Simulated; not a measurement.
Cr, simple cubic: geometry optimisation

Theory: DFT, PBE, plane waves (420 eV) with PAW, scalar-relativistic.

k-point mesh 13×13×13, Fermi-Dirac smearing 0.1 eV, no spin polarisation. Cell and atoms relax.

Starting structure:

```yaml
crystal:
  lattice:
    - [2.34843, 0.00000, 0.00000]
    - [0.00000, 2.34843, 0.00000]
    - [0.00000, 0.00000, 2.34843]
  atoms:
    - { symbol: Cr, position: [0.00000, 0.00000, 0.00000] }
```

**Question.** The pressure at the start is -2.3 GPa. By how much does the volume change?

**Answer.** From 12.95 to 12.79 Å³ per atom, -1.2 %. The final cell has a = 2.339 Å.

**Question.** How much energy does the relaxation gain?

**Answer.** 1.2 meV per atom.

Path of the relaxation (the plane waves are chosen anew near the end, which can shift the energy a little):

| step | E − E(final) (meV/atom) | V (Å³/atom) | P (GPa) | max force (eV/Å) |
| --- | --- | --- | --- | --- |
| 0 | 1.15 | 12.952 | -2.28 | 0.000 |
| 1 | 0.09 | 12.846 | -0.78 | 0.000 |
| 2 | -0.06 | 12.791 | 0.01 | 0.000 |
| 3 | 0.00 | 12.791 | 0.01 | 0.000 |

Spin polarisation is off here; a magnetic state may lie lower.

Run time: the PBE relaxation behind this took 6.5 s (wall time) on one thread of Intel Xeon Platinum 8259CL (Skylake/Cascade Lake). The command was `dft run input.yaml --threads 1 --pin off --max-ram 3584MiB --backend cpu --events-out ev --progress --plain --runs-dir out`. The host was shared, so the time is rough. The program was a development build.
